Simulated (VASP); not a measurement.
# BN: absorption at finite temperature by a displaced supercell

BN, F-43m (no. 216), 2 atoms in the cell. PBEsol, special (one-shot) thermal displacements in a supercell, independent-particle optics; PAW potentials N, B (PBE set).

Variation: as recommended; Supercell: 3 × 3 × 3; Mesh for the optics: 5 × 5 × 5.

## Input

INCAR.step1:
```
  PREC = Accurate
  ENCUT = 400
  EDIFF = 1E-8
  LREAL = False
  LASPH = True
  LWAVE = False
  LCHARG = False
  ALGO = Normal
  NELM = 100
  ISMEAR = 0
  SIGMA = 0.01
  EFERMI = MIDGAP
  GGA = PS
  IBRION = 2
  ISIF = 3
  NSW = 60
  EDIFFG = -0.001
```

INCAR.step2:
```
  PREC = Accurate
  ENCUT = 400
  EDIFF = 1E-7
  LREAL = False
  LASPH = True
  LWAVE = False
  LCHARG = False
  ALGO = Normal
  NELM = 100
  ISMEAR = 0
  SIGMA = 0.01
  EFERMI = MIDGAP
  GGA = PS
  IBRION = 6
  NFREE = 2
  POTIM = 0.015
  NSW = 1
  PHON_LMC = True
  PHON_NSTRUCT = 0
  PHON_NTLIST = 3
  PHON_TLIST = 0.0 300.0 700.0
  KPAR = 2
```

INCAR.step3:
```
  PREC = Normal
  ENCUT = 400
  EDIFF = 1E-6
  LREAL = Auto
  LASPH = True
  LWAVE = False
  LCHARG = False
  ALGO = Normal
  NELM = 100
  ISMEAR = 0
  SIGMA = 0.05
  EFERMI = MIDGAP
  GGA = PS
  NCORE = 1
  LOPTICS = True
  CSHIFT = 0.02
  NEDOS = 3000
  KPAR = 4
  ISYM = 0
  NBANDS = 243
```

KPOINTS.step1:
```
k-points
0
Gamma
  14 14 14
```

KPOINTS.step2:
```
Automatic mesh
0
Gamma
  2 2 2
  0 0 0
```

KPOINTS.step3:
```
Automatic mesh
0
Gamma
  5 5 5
  0 0 0
```

POSCAR.step1:
```
BN
1.0
    0.0000000000      1.8130010000      1.8130010000
    1.8130010000      0.0000000000      1.8130010000
    1.8130010000      1.8130010000      0.0000000000
N B
1 1
Direct
    0.2500000000      0.2500000000      0.2500000000
    0.0000000000      0.0000000000      0.0000000000
```

POSCAR.step2:
```
N  B
 1.0000000000000000
     0.0000000000000000    5.3868500338720127    5.3868500338720127
     5.3868500338720127    0.0000000000000000    5.3868500338720127
     5.3868500338720127    5.3868500338720127    0.0000000000000000
 N   B
  27  27
Direct
  0.0833333333333333  0.0833333333333333  0.0833333333333333
  0.0833333333333333  0.0833333333333333  0.4166666666666667
  0.0833333333333333  0.0833333333333333  0.7500000000000001
  0.0833333333333333  0.4166666666666667  0.0833333333333333
  0.0833333333333333  0.4166666666666666  0.4166666666666668
  0.0833333333333333  0.4166666666666666  0.7500000000000001
  0.0833333333333333  0.7500000000000001  0.0833333333333333
  0.0833333333333333  0.7500000000000001  0.4166666666666667
  0.0833333333333333  0.7500000000000001  0.7500000000000001
  0.4166666666666667  0.0833333333333333  0.0833333333333333
  0.4166666666666666  0.0833333333333333  0.4166666666666668
  0.4166666666666666  0.0833333333333333  0.7500000000000001
  0.4166666666666667  0.4166666666666667  0.0833333333333333
  0.4166666666666667  0.4166666666666667  0.4166666666666667
  0.4166666666666666  0.4166666666666666  0.7500000000000001
  0.4166666666666665  0.7499999999999999  0.0833333333333335
  0.4166666666666666  0.7500000000000001  0.4166666666666668
  0.4166666666666666  0.7500000000000001  0.7500000000000001
  0.7500000000000001  0.0833333333333333  0.0833333333333333
  0.7500000000000001  0.0833333333333333  0.4166666666666667
  0.7500000000000001  0.0833333333333333  0.7500000000000001
  0.7499999999999999  0.4166666666666665  0.0833333333333335
  0.7500000000000001  0.4166666666666666  0.4166666666666668
  0.7500000000000001  0.4166666666666666  0.7500000000000001
  0.7500000000000001  0.7500000000000001  0.0833333333333333
  0.7500000000000001  0.7500000000000001  0.4166666666666666
  0.7500000000000001  0.7500000000000001  0.7500000000000001
  0.0000000000000000  0.0000000000000000 -0.0000000000000000
  0.0000000000000000  0.0000000000000000  0.3333333333333333
  0.0000000000000000  0.0000000000000000  0.6666666666666666
  0.0000000000000000  0.3333333333333333 -0.0000000000000000
 -0.0000000000000000  0.3333333333333334  0.3333333333333334
 -0.0000000000000001  0.3333333333333333  0.6666666666666667
  0.0000000000000000  0.6666666666666666 -0.0000000000000000
  0.0000000000000000  0.6666666666666667  0.3333333333333333
 -0.0000000000000001  0.6666666666666667  0.6666666666666667
  0.3333333333333333  0.0000000000000000 -0.0000000000000000
  0.3333333333333334 -0.0000000000000000  0.3333333333333334
  0.3333333333333333 -0.0000000000000001  0.6666666666666667
  0.3333333333333333  0.3333333333333333 -0.0000000000000000
  0.3333333333333333  0.3333333333333333  0.3333333333333333
  0.3333333333333333  0.3333333333333333  0.6666666666666667
  0.3333333333333333  0.6666666666666666 -0.0000000000000000
  0.3333333333333334  0.6666666666666666  0.3333333333333334
  0.3333333333333334  0.6666666666666666  0.6666666666666666
  0.6666666666666666  0.0000000000000000 -0.0000000000000000
  0.6666666666666667  0.0000000000000000  0.3333333333333333
  0.6666666666666667 -0.0000000000000001  0.6666666666666667
  0.6666666666666666  0.3333333333333333 -0.0000000000000000
  0.6666666666666666  0.3333333333333334  0.3333333333333334
  0.6666666666666666  0.3333333333333334  0.6666666666666666
  0.6666666666666666  0.6666666666666666 -0.0000000000000000
  0.6666666666666666  0.6666666666666666  0.3333333333333334
  0.6666666666666666  0.6666666666666666  0.6666666666666666
```

Commands (each step's output is kept before the next begins; the step before writes the POSCAR.T files):
```
cat potpaw_PBE.64/N/POTCAR potpaw_PBE.64/B/POTCAR > POTCAR
cp INCAR.step1 INCAR
cp KPOINTS.step1 KPOINTS
cp POSCAR.step1 POSCAR
mpirun -np 8 vasp_std > vasp.out
cp CONTCAR POSCAR
cp INCAR.step2 INCAR
cp KPOINTS.step2 KPOINTS
cp POSCAR.step2 POSCAR
mpirun -np 8 vasp_std > vasp.out
cp INCAR.step3 INCAR
cp KPOINTS.step3 KPOINTS
mpirun -np 8 vasp_std > vasp.out
cp POSCAR.T=0. POSCAR
mpirun -np 8 vasp_std > vasp.out
cp POSCAR.T=300. POSCAR
mpirun -np 8 vasp_std > vasp.out
cp POSCAR.T=700. POSCAR
mpirun -np 8 vasp_std > vasp.out
```

## Result

- Zero-point change of the gap (meV): -244

Gap at the supercell's Gamma point:

| T (K) | averaged edges (eV) | extreme levels (eV) | change (meV) |
|---|---|---|---|
| 0 | 5.317 | 4.825 | -244.4 |
| 300 | 5.311 | 4.811 | -250.5 |
| 700 | 5.242 | 4.664 | -320.2 |

Absorptive part of the dielectric function, broadened by 0.25 eV:

| E (eV) | atoms at rest | 0 K | 300 K | 700 K |
|---|---|---|---|---|
| 0.50 | 0.000 | 0.001 | 0.001 | 0.001 |
| 0.80 | 0.001 | 0.001 | 0.001 | 0.001 |
| 1.10 | 0.001 | 0.001 | 0.001 | 0.001 |
| 1.40 | 0.001 | 0.002 | 0.002 | 0.002 |
| 1.70 | 0.002 | 0.002 | 0.002 | 0.002 |
| 2.00 | 0.002 | 0.002 | 0.002 | 0.002 |
| 2.30 | 0.002 | 0.003 | 0.003 | 0.003 |
| 2.60 | 0.003 | 0.003 | 0.003 | 0.003 |
| 2.90 | 0.003 | 0.003 | 0.004 | 0.004 |
| 3.20 | 0.004 | 0.004 | 0.004 | 0.004 |
| 3.50 | 0.004 | 0.005 | 0.005 | 0.005 |
| 3.80 | 0.005 | 0.005 | 0.005 | 0.005 |
| 4.10 | 0.005 | 0.006 | 0.006 | 0.006 |
| 4.40 | 0.006 | 0.007 | 0.007 | 0.009 |
| 4.70 | 0.007 | 0.011 | 0.011 | 0.015 |
| 5.00 | 0.007 | 0.018 | 0.019 | 0.026 |
| 5.30 | 0.008 | 0.025 | 0.026 | 0.036 |
| 5.60 | 0.009 | 0.031 | 0.032 | 0.047 |
| 5.90 | 0.011 | 0.043 | 0.045 | 0.068 |

Limits: The shift is that of supercells of 54 atoms and isn't converged in their size; the gap is that between states which the supercell folds onto Gamma, and can miss the true band edges; in this polar crystal the coupling to long waves, often the larger part of the shift, is missing; the optics are of independent particles, without excitons, on a coarse mesh whose single transitions still show.

VASP 6.6.1 took 2012 s on 8 cores (Intel Xeon Platinum 8559C (Emerald Rapids)), a shared host.
